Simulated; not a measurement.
All numbers below come from DFT PBE, scalar-relativistic, plane waves, PAW. Each cell gets a short relaxation within its symmetry: 420 eV, a coarse mesh through Γ, smearing of 0.2 eV, at most 16 steps to 0.08 eV/Å and 0.8 GPa. No spin polarisation. Energies are free energies per atom, good to about 0.1 eV/atom between metallic cells, end volumes are rough, and groups of ends are read at 0.1 Å.

Two trial cells of CsCd2, not yet relaxed:

A.

```xyz
3
Lattice="5.1973 0.0000 0.0000 -2.5986 4.5010 0.0000 0.0000 0.0000 3.7483" Properties=species:S:1:pos:R:3 pbc="T T T"
Cs    0.0000    0.0000    0.0000
Cd    0.0000    3.0006    1.8741
Cd    2.5986    1.5003    1.8741
```

B.

```xyz
3
Lattice="5.1016 0.0000 0.0000 -2.5508 4.4181 0.0000 0.0000 0.0000 5.4591" Properties=species:S:1:pos:R:3 pbc="T T T"
Cs    0.0000    0.0000    2.5947
Cd    0.0000    2.9454    0.2024
Cd    2.5508    1.4727    0.2024
```

Problem. Which is lower as given, and which after relaxing?

Solution. As given, B is lower by 0.20 eV/atom. Relaxed, both reach the same group and a like arrangement, but the cells still differ (a = 5.287 Å, c = 5.357 Å against a = 5.258 Å, c = 5.529 Å), so at the screen's loose tolerances they are two strained forms of one type, 0.03 eV/atom apart, too close to order. A goes from P6/mmm at 29.2 Å³/atom to P6/mmm at 43.2 Å³/atom and gains 0.26 eV/atom. B goes from P6mm at 41.0 Å³/atom to P6/mmm at 44.1 Å³/atom and gains 0.03 eV/atom. The closest pair in A goes from Cd–Cd at 3.00 Å to Cd–Cd at 3.05 Å. The closest pair in B goes from Cd–Cd at 2.95 Å to Cd–Cd at 3.04 Å. At the end, in A: Cs is surrounded by 12 Cd at 4.06 Å and 8 Cs at 5.29–5.36 Å; Cd is surrounded by 3 Cd at 3.05 Å and 6 Cs at 4.06 Å.

Run times: of two of the runs behind this (PBE cell relaxation; inputs of 3 atoms), the shorter took 54 s of wall time and the longer 67 s, on one thread of AMD EPYC (Zen 3). Launch command: `dft run input.yaml --threads 1 --pin off --max-ram 2560MiB --backend cpu --events-out ev --progress --plain --runs-dir out`. The hosts were shared with other jobs. The program was a development build.
